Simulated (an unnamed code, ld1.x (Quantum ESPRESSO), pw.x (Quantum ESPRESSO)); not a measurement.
# From atom to crystal: PAW potential for nickel

| Property | Result |
| --- | --- |
| Element | nickel (Ni) |
| Generator | ld1.x (Quantum ESPRESSO) 7.5 |
| Type | PAW |
| Functional | LDA (PW92) |
| Relativity | scalar-relativistic |
| Frozen core | [Ar] |
| Valence charge | 10 |
| Reference configuration | 3d8 4s2 4p0 |
| Partial waves | 4s (bound): rcut 1.55, rcutus 2.05 bohr; 4s channel at 3.55 Ry: rcut 1.55, rcutus 2.05 bohr; 4p (bound, empty): rcut 1.75, rcutus 2.25 bohr; 4p channel at 2.25 Ry: rcut 1.75, rcutus 2.25 bohr; 3d (bound): rcut 0.95, rcutus 1.30 bohr; 3d channel at 2.15 Ry: rcut 0.95, rcutus 1.30 bohr; 4f channel at 0.2 Ry: rcut 1.35, rcutus 1.90 bohr |
| Local potential | all-electron potential smoothed inside 1.50 bohr (lloc = -1) |
| Core correction | Bessel-smoothed model core inside 0.95 bohr |
| Augmentation charge | BESSEL, radius 0.80 bohr |

Atomic tests: configuration tests: 1 of 9 tests not solved or not reliable; lowest eigenvalue of the overlap operator: -0.80 (s channel); it is negative, so in a basis up to 400 Ry S is not positive definite.

Crystal test: fcc Ni in pw.x 7.5, no spin, 16³ k-points, Fermi–Dirac smearing 0.01 Ry, cutoffs 135/900 Ry. The lattice is a test structure that the element need not adopt, and mesh and smearing are coarse. Spin polarisation and strong correlation are left out, which matters for this element.

pw.x input:

```
&control
  calculation='scf', prefix='x', pseudo_dir='./', outdir='./tmp', tstress=.true., disk_io='none'
/
&system
  ibrav=0, nat=1, ntyp=1, ecutwfc=135, ecutrho=900, nbnd=12,
  occupations='smearing', smearing='fd', degauss=0.01
/
&electrons
  conv_thr=1e-09, mixing_beta=0.4, electron_maxstep=70
/
ATOMIC_SPECIES
Ni 1.0 Ni.UPF
CELL_PARAMETERS angstrom
  0.00000000 1.71043182 1.71043182
  1.71043182 0.00000000 1.71043182
  1.71043182 1.71043182 0.00000000
ATOMIC_POSITIONS crystal
Ni 0.0000 0.0000 0.0000
K_POINTS automatic
16 16 16 0 0 0
```

```bash
pw.x < Ni.scf.in > Ni.scf.out
```

Task: How does the run end?

Result: Failed (cdiaghg: S matrix not positive definite). The atomic test gives a lowest overlap eigenvalue of -0.80 in the s channel. The ghost test of this file was not conclusive. Its overlap operator is not positive definite. Atomic configuration tests: 1 of 9 tests not solved or not reliable. The log shows:

```
Message from routine setup:
     using ibrav=0 with symmetry is DISCOURAGED, use correct ibrav instead
     lattice parameter (alat)  =       4.5711  a.u.
     unit-cell volume          =      67.5373 (a.u.)^3
     number of electrons       =        10.00
     number of Kohn-Sham states=           12
     kinetic-energy cutoff     =     135.0000  Ry
     charge density cutoff     =     900.0000  Ry
     scf convergence threshold =      1.0E-09
     Exchange-correlation= SLA  PW   NOGX NOGC
     number of k points=   145  Fermi-Dirac smearing, width (Ry)=  0.0100
     iteration #  1     ecut=   135.00 Ry     beta= 0.40
     Error in routine cdiaghg (37):
     S matrix not positive definite
```
